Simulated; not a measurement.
# AgI: equation of state

The task here is to estimate one member of a computed series from the others.

Method: DFT PBE, scalar-relativistic.

### The system as given

The structure is cubic, space group Fm-3m (No. 225). Conventional cell: a = 6.158 Å, b = 6.158 Å, c = 6.158 Å, α = 90.00°, β = 90.00°, γ = 90.00°. Around Ag (site symmetry m-3m) lie 6 I at 3.08 Å. I (site symmetry m-3m) is surrounded by 6 Ag at 3.08 Å.

Structure file:

```cif
data_structure
_symmetry_space_group_name_H-M 'P 1'
_symmetry_Int_Tables_number 1
_cell_length_a 4.3542
_cell_length_b 4.3542
_cell_length_c 4.3542
_cell_angle_alpha 60.000
_cell_angle_beta 60.000
_cell_angle_gamma 60.000
_cell_volume 58.37
loop_
_atom_site_label
_atom_site_type_symbol
_atom_site_fract_x
_atom_site_fract_y
_atom_site_fract_z
_atom_site_occupancy
Ag1 Ag 0.00000 0.00000 0.00000 1
I1 I 0.50000 0.50000 0.50000 1
```

The cell was relaxed by PAW from a hypothetical start (rocksalt type); it needn't be the stable phase of this composition.

Atoms are numbered in the order of the input: Ag1, I2.

The first run:

Input file input.yaml:

```yaml
crystal:
  lattice:
    - [0.0, 3.0165593131, 3.0165593131]
    - [3.0165593131, 0.0, 3.0165593131]
    - [3.0165593131, 3.0165593131, 0.0]
  atoms:
    - { symbol: Ag, position: [0.0, 0.0, 0.0] }
    - { symbol: I, position: [0.5, 0.5, 0.5] }
kpoints:
  mp_grid: { grid: [11, 11, 11] }
scf:
  occupations: { method: fermi_dirac, width: 0.08 }
hamiltonian:
  xc: pbe
  pseudopotentials: { kind: all_electron, lapw: { basis_error: 0.00025 } }
output:
  forces: true
  stress: true
  eigenvalues: true
```

The run is started by

```
dft run input.yaml --threads 1 --pin off --max-ram 2048MiB --backend cpu --events-out ev --progress --plain --runs-dir out
```

Among the steps run: Volume × 0.9405, LAPW; Volume × 0.9405, PAW; Volume × 0.9405, crystal datasets; Volume × 0.97, LAPW; Volume × 0.97, PAW; Volume × 1.03, LAPW; Volume × 1.03, PAW; Volume × 1.06, LAPW; Volume × 1.06, PAW; Volume × 1.06, crystal datasets.

One table of the session follows, with a row left open; its other results are not shown here.

```
          method  volume (Å³/atom)  gap on the k mesh (eV)
            LAPW            27.450                    0.66
            LAPW            28.311                    0.75
            LAPW            29.186                    0.82
            LAPW            30.062                    0.90
            LAPW            30.937                    0.96
             PAW            27.450                    0.66
             PAW            28.311                       ?
             PAW            29.186                    0.82
             PAW            30.062                    0.90
             PAW            30.937                    0.96
crystal datasets            27.450                    0.66
crystal datasets            29.186                    0.82
crystal datasets            30.937                    0.96
```

Q: Estimate the row for PAW, 28.311 from the others.

As computed: gap on the k mesh (eV): 0.74. In the column «gap on the k mesh (eV)» it lies between crystal datasets, 27.450 (0.66) and LAPW, 28.311 (0.75).

Caveats from the session: Warnings in the runs' records: gradients without spin orbit, crystal datasets made.

Timing: 13 timed runs behind this (inputs of 2 atoms) took 5 to 33 s of wall time each (median 12 s), on one thread of Arm Neoverse V2. The hosts were shared with other jobs. The program was a development build.
